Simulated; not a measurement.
W started on a Sn site in chalcopyrite ZnSnP2, 64 atoms, charge 0

All numbers come from an electronic-structure code (PAW, plane waves, no spin–orbit coupling) at the single k point (¼, ¼, ¼) without its symmetry partners. The atoms were relaxed with PBEsol in a fixed cell; other functionals are single points on those atoms unless said otherwise. The valence top and gap of the host come from its small cell on a dense mesh, with the band extrema sought between the mesh points, lined up by the mean potential, PBEsol gap 0.80 eV, HSE06 gap 1.72 eV.

Cell: a = 11.244 Å, b = 11.244 Å, c = 11.281 Å, α = 90.00°, β = 90.00°, γ = 90.00°.

Nearest atoms after relaxation, from the placed atom (for vacancies from the middle of the vacant sites): P at 2.31 Å, P at 2.32 Å, P at 2.32 Å, P at 2.32 Å.

Chemical potentials μ are those of reference phases of the elements at zero temperature by the same functional (the usual solids, diamond for C, grey Sn, and the molecules H2, N2, O2, F2, Cl2, Br2 and S8).

```csv
functional,E(defect) − E(host) − Σ nμ + q·E_VBM (eV),monopole (eV),alignment (eV),formation energy at E_F = VBM (eV),moment (μB),"wall time, shared host"
PBEsol,2.03,0.00,0.00,2.03,0 (no spin),4.9 s on NVIDIA GB200 (relaxation)
HSE06,2.18,0.00,0.00,2.18,0 (no spin),29 s on NVIDIA GB200
```

HSE06 one-electron levels near the gap (the ten most localised at most), from the host's valence top:

```
level (eV)  spin  filling  atoms sharing it  element of the atom with most weight
      0.37  both     2.00               6.3                                     W
      1.16  both     0.00               5.5                                     W
      1.80  both     0.00              15.5                                     W
      2.01  both     0.00              21.1                                spread
```

The runs had no spin polarisation though PBEsol leaves holes or close levels at the Fermi level; a state of higher spin may be lower.

All elements are taken at their own reference at once; growth conditions shift these energies, within the limits that competing phases set.

One k point and a cell of this size can leave errors of several tenths of an eV in such numbers.
